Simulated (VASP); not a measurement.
# Os (Fd-3m) in VASP: further runs

One crystal, Os, is run at these levels: LDA; tasks: single point.

All numbers are computed with VASP 6.6.1; they aren't measurements. Logs are shortened: lines on timing, memory, paths and dates and some standing lists are left out, and cuts for length are marked.

**1. Starting point**

Symmetry: Fd-3m, No. 227, cubic system. The conventional cell has a = 5.473 Å, b = 5.473 Å, c = 5.473 Å, α = 90.00°, β = 90.00°, γ = 90.00°. Around Os (site symmetry -43m) lie 4 Os at 2.37 Å.

This isn't the form of Os at room conditions, which is hcp.

**2. Single point, LDA**

INCAR reads:

```
PREC     = Accurate       # precision mode
ENCUT    = 520            # plane-wave cutoff, eV
EDIFF    = 1E-7           # SCF threshold, eV
ISMEAR   = -1             # smearing method
SIGMA    = 0.1            # smearing width, eV
LREAL    = False          # projectors in reciprocal space
LASPH    = True           # aspherical terms in the spheres
NELM     = 100            # most SCF steps
ALGO     = Normal         # electronic algorithm
ISIF     = 2              # what is computed and relaxed
LWAVE    = False          # write WAVECAR
LCHARG   = False          # write CHGCAR
NBANDS   = 15             # bands
```

KPOINTS reads:

```
regular mesh
0
Gamma
  16 16 16
```

POSCAR reads:

```
Os
1.0
    0.0000000000      2.7363257738      2.7363257738
    2.7363257738      0.0000000000      2.7363257738
    2.7363257738      2.7363257738      0.0000000000
Os
2
Direct
    0.1250000000      0.1250000000      0.1250000000
    0.8750000000      0.8750000000      0.8750000000
```

Potentials or basis: VASP PAW LDA potentials, release 64 (Os).

Run with:

```console
cat potpaw_LDA.64/Os/POTCAR > POTCAR
mpirun -np 1 vasp_std > vasp.out
```

OUTCAR:

```text
PREC = Accurate
   ENCUT = 520
   EDIFF = 1E-7
   ISMEAR = -1
   LREAL = False
   LASPH = True
   NELM = 100
   ISIF = 2

 ion  position               nearest neighbor table
   1  0.125  0.125  0.125-   2 2.37   2 2.37   2 2.37   2 2.37
   2  0.875  0.875  0.875-   1 2.37   1 2.37   1 2.37   1 2.37

  LATTYP: Found a face centered cubic cell.
 ALAT       =     5.4726515476

  Lattice vectors:

 A1 = (   0.0000000000,   2.7363257738,   2.7363257738)
 A2 = (   2.7363257738,   0.0000000000,   2.7363257738)
 A3 = (   2.7363257738,   2.7363257738,   0.0000000000)

Analysis of symmetry for initial positions (statically):
=====================================================================
 Subroutine PRICEL returns:
 Original cell was already a primitive cell.

 Routine SETGRP: Setting up the symmetry group for a
 face centered cubic supercell.

 Subroutine GETGRP returns: Found 48 space group operations
 (whereof 12 operations were pure point group operations)
 out of a pool of 48 trial point group operations.

The static configuration has the point symmetry D_3d.
 The point group associated with its full space group is O_h .

Analysis of symmetry for dynamics (positions and initial velocities):
=====================================================================
 Subroutine PRICEL returns:
 Original cell was already a primitive cell.

 Routine SETGRP: Setting up the symmetry group for a
 face centered cubic supercell.

 Subroutine GETGRP returns: Found 48 space group operations
 (whereof 12 operations were pure point group operations)
 out of a pool of 48 trial point group operations.

The dynamic configuration has the point symmetry D_3d.
 The point group associated with its full space group is O_h .

 Subroutine INISYM returns: Found 48 space group operations
 (whereof 12 operations are pure point group operations),
 and found     1 'primitive' translations

----------------------------------------------------------------------------------------

                                     Primitive cell

  volume of cell :      40.9764

  direct lattice vectors                    reciprocal lattice vectors
     0.000000000  2.736325774  2.736325774    -0.182726781  0.182726781  0.182726781
     2.736325774  0.000000000  2.736325774     0.182726781 -0.182726781  0.182726781
     2.736325774  2.736325774  0.000000000     0.182726781  0.182726781 -0.182726781

  length of vectors
     3.869749020  3.869749020  3.869749020     0.316492068  0.316492068  0.316492068

  position of ions in fractional coordinates (direct lattice)
     0.125000000  0.125000000  0.125000000
     0.875000000  0.875000000  0.875000000

  ion indices of the primitive-cell ions
   primitive index   ion index
                 1           1
                 2           2

----------------------------------------------------------------------------------------

 KPOINTS: regular mesh

Automatic generation of k-mesh.
 Grid dimensions read from file:
 generate k-points for:   16   16   16

 Generating k-lattice:

  Cartesian coordinates                     Fractional coordinates (reciprocal lattice)
    -0.011420424  0.011420424  0.011420424     0.062500000  0.000000000  0.000000000
     0.011420424 -0.011420424  0.011420424     0.000000000  0.062500000  0.000000000
     0.011420424  0.011420424 -0.011420424     0.000000000  0.000000000  0.062500000

  Length of vectors
     0.019780754  0.019780754  0.019780754

  Shift w.r.t. Gamma in fractional coordinates (k-lattice)
     0.000000000  0.000000000  0.000000000

 Subroutine IBZKPT returns following result:
 ===========================================

 Found    145 irreducible k-points:

 Following reciprocal coordinates:
            Coordinates               Weight
  0.000000  0.000000  0.000000      1.000000
  0.062500  0.000000  0.000000      8.000000
  0.125000  0.000000  0.000000      8.000000
  0.187500  0.000000  0.000000      8.000000
  0.250000  0.000000  0.000000      8.000000
  0.312500  0.000000  0.000000      8.000000
[... 16 lines left out ...]
 -0.125000  0.062500  0.000000     24.000000
 -0.062500  0.062500  0.000000     12.000000
 [... further k-points ...]
   k-points           NKPTS =    145   k-points in BZ     NKDIM =    145   number of bands    NBANDS=     15
   number of dos      NEDOS =    301   number of ions     NIONS =      2
   total plane-waves  NPLWV =  27000
   dimension x,y,z NGX =    30 NGY =   30 NGZ =   30
   dimension x,y,z NGXF=    60 NGYF=   60 NGZF=   60
   ions per type =               2
   NGX,Y,Z   is equivalent  to a cutoff of  12.89, 12.89, 12.89 a.u.
   NGXF,Y,Z  is equivalent  to a cutoff of  25.78, 25.78, 25.78 a.u.
 SYSTEM =  unknown system
   PREC   = accura    normal or accurate (medium, high low for compatibility)
   ISTART =      0    job   : 0-new  1-cont  2-samecut
   ICHARG =      2    charge: 1-file 2-atom 10-const
   ISPIN  =      1    spin polarized calculation?
   LNONCOLLINEAR =      F non collinear calculations
   LSORBIT =      F    spin-orbit coupling
   LASPH  =      T    aspherical Exc in radial PAW
   ENCUT  =  520.0 eV  38.22 Ry    6.18 a.u.   7.20  7.20  7.20*2*pi/ulx,y,z
   NELM   =    100;   NELMIN=  2; NELMDL= -5     # of ELM steps
   EDIFF  = 0.1E-06   stopping-criterion for ELM
   LREAL  =      F    real-space projection
   EDIFFG = 0.1E-05   stopping-criterion for IOM
   NSW    =      0    number of steps for IOM
   IBRION =     -1    ionic relax: 0-MD 1-quasi-New 2-CG
   NFREE  =      0    steps in history (QN), initial steepest desc. (CG)
   ISIF   =      2    stress and relaxation
   ISYM   =      2    0-nonsym 1-usesym 2-fastsym
   POTIM  = 0.5000    time-step for ionic-motion
   TEBEG  =    0.0;   TEEND  =   0.0 temperature during run
   PSTRESS=    0.0 pullay stress
   NELECT =      16.0000    total number of electrons
   NUPDOWN=      -1.0000    fix difference up-down
   EMIN   =  10.00;   EMAX   =-10.00  energy-range for DOS
   EFERMI =   0.00;   METHOD = LEGACY
   ISMEAR =    -1;   SIGMA  =   0.10  broadening in eV -4-tet -1-fermi 0-gaus
   EFERMI_NEDOS =   21; number of points for ismear=-14 and -15
   IALGO  =     38    algorithm
   IMIX   =      4    mixing-type and parameters
     AMIX     =   0.40;   BMIX     =  1.00
     AMIX_MAG =   1.60;   BMIX_MAG =  1.00
  volume/ion in A,a.u.               =      20.49       138.26
  Fermi-wavevector in a.u.,A,eV,Ry     =   1.196567  2.261184 19.480449  1.431773
  Thomas-Fermi vector in A             =   2.332504
   LORBIT       =      0    0 simple, 1 ext, 2 COOP (PROOUT), +10 PAW based schemes
   GGA     = CA    functional components
   LHFCALC =     F    Hartree Fock is set to
   AEXX    =    0.0000 exact exchange contribution
   IVDW    =     0    specifies the selected vdW correction
   LEPSILON=     F    determine dielectric tensor
   LRPA    =     F    only Hartree local field effects (RPA)
 non-spin polarized calculation
  energy-cutoff  :      520.00
  volume of cell :       40.98
 maximum number of plane-waves:      1124
 NGX is ok and might be reduce to    30
   NGX = 15   NGY = 15   NGZ = 15

 number of electron      16.0000002 magnetization

 Free energy of the ion-electron system (eV)
  ---------------------------------------------------
  ext. energy  EPLUGINS =         0.00000000
  ---------------------------------------------------
  free energy    TOTEN  =       -22.44200770 eV

  energy without entropy =      -22.38820736  energy(sigma->0) =      -22.41510753

 E-fermi :   4.6855     XC(G=0): -11.6687

 val. band max:        4.6809175658   @ k =   0.4375   0.0625   0.0000
 cond. band min:       4.6899040886   @ k =   0.3125   0.2500   0.0625
 fundamental gap:      0.0089865228
 Fermi energy:         4.6855477926

 k-point     1 :       0.0000    0.0000    0.0000
  band No.  band energies     occupation
      1      -3.0999      2.00000
      2       0.2740      2.00000
      3       0.2740      2.00000
      4       0.9887      2.00000
      5       0.9887      2.00000
      6       0.9887      2.00000
      7       4.0933      1.99466
      8       4.0933      1.99466
      9       4.0933      1.99466
     10       7.3965      0.00000
     11       7.3965      0.00000
     12      16.0802      0.00000
     13      16.3133      0.00000
     14      17.6687      0.00000
     15      17.6687      0.00000

 k-point     2 :       0.0625    0.0000    0.0000
  band No.  band energies     occupation
      1      -3.0245      2.00000
      2       0.2256      2.00000
      3       0.2256      2.00000
      4       0.9775      2.00000
      5       1.0684      2.00000
      6       1.0684      2.00000
      7       4.0056      1.99777
      8       4.0802      1.99531
      9       4.0802      1.99531
     10       7.3891      0.00000
     11       7.3891      0.00000
     12      15.7827      0.00000
     13      16.3649      0.00000
     14      17.6751      0.00000
     15      17.6751      0.00000

 k-point     3 :       0.1250    0.0000    0.0000
  band No.  band energies     occupation
      1      -2.8035      2.00000
      2       0.1381      2.00000
      3       0.1381      2.00000
      4       0.9472      2.00000
      5       1.2359      2.00000
      6       1.2359      2.00000
      7       3.7681      1.99979
      8       4.0579      1.99625
      9       4.0579      1.99625
     10       7.3638      0.00000
     11       7.3638      0.00000
     12      15.1045      0.00000
     13      15.9922      0.00000
     14      17.5843      0.00000
     15      17.6753      0.00000
[... 343 lines left out ...]
 k-point    23 :      -0.1250    0.0625    0.0000
  band No.  band energies     occupation
      1      -2.6349      2.00000
      2      -0.0310      2.00000
      3       0.2434      2.00000
      4       0.9419      2.00000
      5       1.1627      2.00000
      6       1.4649      2.00000
      7       3.5670      1.99997
      8       3.9241      1.99901
      9       4.2390      1.97726
     10       7.1636      0.00000
     11       7.4974      0.00000
     12      14.7132      0.00000
     13      15.6249      0.00000
     14      16.6126      0.00000
     15      17.3657      0.00000

 k-point    24 :      -0.0625    0.0625    0.0000
  band No.  band energies     occupation
      1      -2.9002      2.00000
      2       0.0844      2.00000
      3       0.2620      2.00000
      4       0.9822      2.00000
      5       1.0617      2.00000
      6       1.2546      2.00000
      7       3.8289      1.99962
      8       4.0036      1.99782
      9       4.1695      1.98859
     10       7.2869      0.00000
     11       7.4580      0.00000
     12      15.4544      0.00000
     13      16.3208      0.00000
     14      17.2853      0.00000
     15      17.6138      0.00000

 [... further k-points ...]
[... 5 lines left out ...]
  --------------------------------------------------------------------------------------
  -------------------------------------------------------------------------------------
  Total       -0.3808063     -0.3808063     -0.3808063     -0.0000000      0.0000000      0.0000000
  in kB      -14.8895399    -14.8895399    -14.8895399     -0.0000000      0.0000000      0.0000000
  external PRESSURE =     -14.8895399 kB  Pullay stress =       0.0000000 kB

 VOLUME and BASIS-vectors are now :
 -----------------------------------------------------------------------------
  energy-cutoff  :      520.00
  volume of cell :       40.98
      direct lattice vectors                 reciprocal lattice vectors
     0.000000000  2.736325774  2.736325774    -0.182726781  0.182726781  0.182726781
     2.736325774  0.000000000  2.736325774     0.182726781 -0.182726781  0.182726781
     2.736325774  2.736325774  0.000000000     0.182726781  0.182726781 -0.182726781

 POSITION                                       TOTAL-FORCE (eV/Angst)
 -----------------------------------------------------------------------------------
      0.68408      0.68408      0.68408         0.000000      0.000000     -0.000000
      4.78857      4.78857      4.78857        -0.000000     -0.000000      0.000000
 -----------------------------------------------------------------------------------
    total drift:                               -0.000000      0.000000      0.000000

  FREE ENERGIE OF THE ION-ELECTRON SYSTEM (eV)
  ---------------------------------------------------
  free  energy   TOTEN  =       -22.4420076982 eV

  energy  without entropy=      -22.3882073610  energy(sigma->0) =      -22.41510753
```

Wall time 66 s (1 thread of Intel Xeon Platinum 8488C (Sapphire Rapids), shared host); peak memory 0.2 GiB.

What came out:

```
Free energy            : -22.4420 eV
Pressure               : -1.5 GPa
Band gap on the k mesh : none (metal or under the smearing width)
```

Levels at points of the mesh, in eV from the Fermi level:
| k point | band 4 | band 5 | band 6 | band 7 | band 8 | band 9 | band 10 | band 11 | band 12 | band 13 |
| --- | --- | --- | --- | --- | --- | --- | --- | --- | --- | --- |
| (0.00, 0.00, 0.00) | -3.70 | -3.70 | -3.70 | -0.59 | -0.59 | -0.59 | 2.71 | 2.71 | 11.39 | 11.63 |
| (0.50, 0.00, 0.00) | -4.04 | -3.97 | -3.97 | -1.52 | 0.43 | 0.43 | 1.93 | 1.93 | 2.99 | 10.03 |
| (0.50, 0.50, 0.00) | -3.93 | -2.84 | -2.84 | -1.37 | -1.37 | 2.31 | 2.31 | 3.53 | 3.53 | 4.39 |

The run has no spin-orbit coupling, so splittings on Os are missing.

**3. Single point, LDA**

This run uses another cell than the first one, of 22.13 Å³/atom, 1.080 times its volume.

INCAR reads:

```
SYSTEM = Os
PREC     = Accurate       ! precision mode
ENCUT    = 520            ! plane-wave cutoff, eV
EDIFF    = 1E-6           ! SCF threshold, eV
ISMEAR   = -1             ! smearing method
SIGMA    = 0.1            ! smearing width, eV
LREAL    = .FALSE.        ! projectors in reciprocal space
LASPH    = .TRUE.         ! aspherical terms in the spheres
NELM     = 60             ! most SCF steps
ALGO     = Normal         ! electronic algorithm
ISIF     = 2              ! what is computed and relaxed
LWAVE    = .FALSE.        ! write WAVECAR
LCHARG   = .FALSE.        ! write CHGCAR
NBANDS   = 15             ! bands
```

KPOINTS reads:

```
regular mesh
0
G
  11 11 11
  0 0 0
```

POSCAR reads:

```
Os
1.0
    0.0000000000      2.8074307533      2.8074307533
    2.8074307533      0.0000000000      2.8074307533
    2.8074307533      2.8074307533      0.0000000000
Os
2
Direct
    0.1250000000      0.1250000000      0.1250000000
    0.8750000000      0.8750000000      0.8750000000
```

Potentials or basis: VASP PAW LDA potentials, release 64 (Os).

Run with:

```console
cat potpaw_LDA.64/Os/POTCAR > POTCAR
mpirun -np 1 vasp_std > vasp.out
```

Wall time 26 s (1 thread of Intel Xeon Platinum 8488C (Sapphire Rapids), shared host); peak memory 0.16 GiB.

The run converged. Its results:

| Item | Value |
| --- | --- |
| Free energy | -22.2544 eV |
| Pressure | -16.0 GPa |
| Band gap on the k mesh | none (metal or under the smearing width) |

Levels at points of the mesh, in eV from the Fermi level:
```tsv
k point	band 5	band 6	band 7	band 8	band 9	band 10	band 11	band 12
(0.00, 0.00, 0.00)	-3.42	-3.42	-0.55	-0.55	-0.55	2.37	2.37	11.09
```

Caveat: so large a pressure means that the cell lies far from this level's equilibrium, or that cutoff or potentials fall short. The run has no spin-orbit coupling, so splittings on Os are missing.

**4. Single point, LDA**

This run uses another cell than the first one, of 18.03 Å³/atom, 0.880 times its volume.

INCAR reads:

```
PREC = Accurate
ENCUT = 520
EDIFF = 1E-6
ISMEAR = -1
SIGMA = 0.1
LREAL = F
LASPH = T
NELM = 60
ALGO = Normal
ISIF = 2
LWAVE = F
LCHARG = T
GGA = CA
LELF = T
LVHAR = T
NBANDS = 15
```

KPOINTS reads:

```
Automatic mesh
0
Gamma
  11 11 11
```

POSCAR reads:

```
Os
1.0
    0.0000000000      2.6221771296      2.6221771296
    2.6221771296      0.0000000000      2.6221771296
    2.6221771296      2.6221771296      0.0000000000
Os
2
Direct
    0.1250000000      0.1250000000      0.1250000000
    0.8750000000      0.8750000000      0.8750000000
```

Run with:

```console
cat potpaw_LDA.64/Os/POTCAR > POTCAR
mpirun -np 1 vasp_std > vasp.out
```

It took 18 s on 1 thread of Intel Xeon Platinum 8488C (Sapphire Rapids), shared host; peak memory 0.15 GiB.

Results (log left out):

```
Free energy            : -21.9609 eV
Pressure               : 36.5 GPa
Band gap on the k mesh : none (metal or under the smearing width)
```

Levels at points of the mesh, in eV from the Fermi level:
```
           k point  band 6  band 7  band 8  band 9  band 10  band 11
(0.00, 0.00, 0.00)   -4.18   -0.66   -0.66   -0.66     3.35     3.35
```

Caveat: the pressure on the cell as given is tens of GPa.

**5. The runs side by side**

| cell | k mesh | gap on the mesh (eV) | pressure (GPa) |
| --- | --- | --- | --- |
| Fd-3m, 20.49 Å³/atom | 16 × 16 × 16 | none | -1.5 |
| Fd-3m, 22.13 Å³/atom | 11 × 11 × 11 | none | -16.0 |
| Fd-3m, 18.03 Å³/atom | 11 × 11 × 11 | none | 36.5 |

Alike in all rows: task single point; level LDA; potentials or basis VASP PAW LDA potentials, release 64 (Os); no spin polarisation; cutoff (eV) 520; smearing fermi-dirac 0.1 eV.

Every run on the cell as given and a fine mesh finds a metal.

Caveats: so large a pressure means that the cell lies far from this level's equilibrium, or that cutoff or potentials fall short (some runs); the pressure on the cell as given is tens of GPa (some runs).

Total energies depend on the potentials used, so only differences within one code and one set of settings carry meaning.
